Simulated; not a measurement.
All numbers below come from an electronic-structure code, DFT PBE, scalar-relativistic, plane waves, PAW. All cells share a 420 eV cutoff and Γ-centred k meshes spaced at most about 0.3 Å⁻¹ (2π included). No spin polarisation.

Temperature and zero-point effects are left out.

Two relaxed structures of MgCd2O3:

A.

```xyz
12
Lattice="5.3188 -3.0659 0.0000 5.3188 3.0659 0.0000 0.0000 0.0000 5.5610" Properties=species:S:1:pos:R:3 pbc="T T T"
Mg    5.3188   -2.0792    2.8038
Mg    5.3188    2.0792    0.0233
Cd    3.5876   -1.0571    5.5399
Cd    7.0500   -1.0571    5.5399
Cd    7.0500    1.0571    2.7594
Cd    3.5876    1.0571    2.7594
O     3.6860   -1.0975    2.2299
O     6.9516   -1.0975    2.2299
O     5.3188   -2.2288    4.7902
O     3.6860    1.0975    5.0104
O     6.9516    1.0975    5.0104
O     5.3188    2.2288    2.0098
```

B.

```xyz
6
Lattice="-1.6146 2.3238 4.9328 1.6146 -2.3238 4.9328 1.6146 2.3238 -4.9328" Properties=species:S:1:pos:R:3 pbc="T T T"
Mg    0.0000    0.0000    0.0000
Cd    0.0000    0.0000    6.5954
Cd    0.0000    0.0000    3.2702
O     0.0000    2.3238    3.4754
O     1.6146    0.0000    1.4574
O     0.0000    2.3238    0.0000
```

Question: Which would you expect to be lower, and how large is the difference?

Answer: A is lower, by 40 meV/atom. A has Mg and Cd ordered on wurtzite sites, space group Cmc2_1 (No. 36), 15.1 Å³/atom and a gap of 0.85 eV on its mesh; B has Mg and Cd ordered on rock salt sites, space group Immm (No. 71), 12.3 Å³/atom and a gap of 0.35 eV. Counting O atoms around Cd and Mg (those within 1.25 times the shortest such distance or 1.15 times the sum of covalent radii, 1.27 where that leaves under three), A has Mg 4, Cd 4 and B has Mg 6, Cd 6. The lower one is the more open, so pressure narrows the difference. Both come from invented guesses.

Kohn–Sham gaps at this level usually fall short of measured ones. Cells relaxed within their symmetry can be saddle points.
